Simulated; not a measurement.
**SnO₂ at a changed volume — 17O NMR of the central transition**

Cell: a refined structure from the COD, relaxed with PBE at fixed cell and then changed (volume scaled by 1.02, ions relaxed).

```yaml
crystal:
  lattice:
    - [4.76938, 0.00000, 0.00000]
    - [0.00000, 4.76938, 0.00000]
    - [0.00000, 0.00000, 3.20760]
  atoms:
    - { symbol: Sn, position: [0.00000, 0.00000, 0.00000] }
    - { symbol: Sn, position: [0.50000, 0.50000, 0.50000] }
    - { symbol: O, position: [0.30570, 0.30570, 0.00000] }
    - { symbol: O, position: [0.19430, 0.80570, 0.50000] }
    - { symbol: O, position: [0.69430, 0.69430, 0.00000] }
    - { symbol: O, position: [0.80570, 0.19430, 0.50000] }
```

Sites (sets of like atoms) are named by element and the number of their first atom in this list.

Level of theory: DFT, PBE, plane waves and PAW, scalar-relativistic, 420 eV cutoff, Γ-centred 7×7×9 k-points, Fermi–Dirac smearing 0.02 eV.

17O has I = 5/2 and Q = -25.58 mb (Pyykkö 2018); at 14.1 T its Larmor frequency is ν₀ = 81.4 MHz. Only the quadrupole interaction is simulated: positions count from each site's isotropic chemical shift, and J coupling is left out, as are shift anisotropy and dipolar coupling, which fast spinning averages.

Simulated pattern of one O site (fast magic-angle spinning, Gaussian broadening 0.4 kHz):

```json
{"offset (kHz)": "-8.634", "height": "0"}
{"offset (kHz)": "-8.279", "height": "4"}
{"offset (kHz)": "-7.923", "height": "7"}
{"offset (kHz)": "-7.568", "height": "7"}
{"offset (kHz)": "-7.213", "height": "7"}
{"offset (kHz)": "-6.858", "height": "8"}
{"offset (kHz)": "-6.502", "height": "8"}
{"offset (kHz)": "-6.147", "height": "8"}
{"offset (kHz)": "-5.792", "height": "13"}
{"offset (kHz)": "-5.437", "height": "42"}
{"offset (kHz)": "-5.081", "height": "78"}
{"offset (kHz)": "-4.726", "height": "77"}
{"offset (kHz)": "-4.371", "height": "59"}
{"offset (kHz)": "-4.016", "height": "53"}
{"offset (kHz)": "-3.660", "height": "50"}
{"offset (kHz)": "-3.305", "height": "50"}
{"offset (kHz)": "-2.950", "height": "51"}
{"offset (kHz)": "-2.595", "height": "55"}
{"offset (kHz)": "-2.239", "height": "62"}
{"offset (kHz)": "-1.884", "height": "79"}
{"offset (kHz)": "-1.529", "height": "100"}
{"offset (kHz)": "-1.174", "height": "76"}
{"offset (kHz)": "-0.818", "height": "27"}
{"offset (kHz)": "-0.463", "height": "1"}
```

(1) Which |C_Q| and η does the pattern imply?

## Answers

(1) The pattern spans 7.45 kHz before broadening and its centre of gravity is at -3.34 kHz, which fixes P_Q; the places of the horns and steps fix η. That gives P_Q = 6.73 MHz, |C_Q| = 6.71 MHz and η = 0.14. The sign of C_Q can't be read from the pattern.

At O V_zz stands upright on the plane through its three neighbours (within 1°).

Without spin–orbit coupling (the program notes it for Sn) the gradients can shift by some per cent, and by up to a factor of two, as the program warns. At this changed cell the PBE pressure is 6 GPa.

The relaxation (2 steps) took 10 s of wall time (7.8 s of CPU time) and 0.46 GiB at its peak, on 1 thread of Intel Xeon 6975P-C (Granite Rapids) (x86_64; 16 cores open to the job, memory cap 3.0 GiB, no GPU), a shared host with a load of 2.1 a core.
